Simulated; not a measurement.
Theory: DFT PBE, scalar-relativistic, plane waves, PAW. All cells share a 420 eV cutoff and Γ-centred k meshes spaced at most about 0.3 Å⁻¹ (about 0.25 or finer for metals, 2π included). Spin is collinear in cells that carry moments; the others ran without spin or lost their moments.

These are static total energies at zero pressure.

Problem. Order these relaxed structures of Cd3InO by energy, lowest first, with the energy over the lowest of them.
A.
(parallel moments up to 1.2 μB)
```
Cd In O
1.0
     5.45926    0.00000    0.00000
     0.00000    5.45926    0.00000
     0.00000    0.00000    5.45926
Cd In O
3 1 1
Direct
  0.00000 0.50000 0.50000
  0.50000 0.00000 0.50000
  0.50000 0.50000 0.00000
  0.50000 0.50000 0.50000
  0.00000 0.00000 0.00000
```

B.
(no moments)
```
Cd In O
1.0
     4.72352    0.00000    0.00000
     0.00000    4.72352    0.00000
     0.00000    0.00000    4.72352
Cd In O
3 1 1
Direct
  0.50000 0.00000 0.50000
  0.50000 0.50000 0.00000
  0.00000 0.50000 0.50000
  0.00000 0.00000 0.00000
  0.50000 0.50000 0.50000
```

C.
(no moments)
```
Cd In O
1.0
     3.22914    0.00000    0.00000
     0.00000    5.80941    0.00000
     0.00000    0.00000    5.93665
Cd In O
3 1 1
Cartesian
  0.0000 0.0000 1.5968
  0.0000 0.0000 4.3399
  0.0000 2.9047 0.0000
  0.0000 2.9047 2.9683
  1.6146 0.0000 0.0000
```

Solution. C (0 meV/atom), B (110 meV/atom), A (868 meV/atom). Forms: C Pmmm; B antiperovskite type, Pm-3m; A antiperovskite type, Pm-3m. Counting Cd or In atoms around O (for each partner element, those within 1.25 times its shortest distance or 1.15 times the sum of covalent radii, where it is the nearest in units of that sum or under 1.3; the shortest distance is added where it exceeds 1.18 times the sum of covalent radii): C has O 4; B has O 6; A has O 12 from 3.9 Å. All come from invented guesses.

Another magnetic order may lie lower. Cells relaxed within their symmetry can be saddle points. Some structure types and database cells were kept out of the candidates from the start, so a known form may be missing.
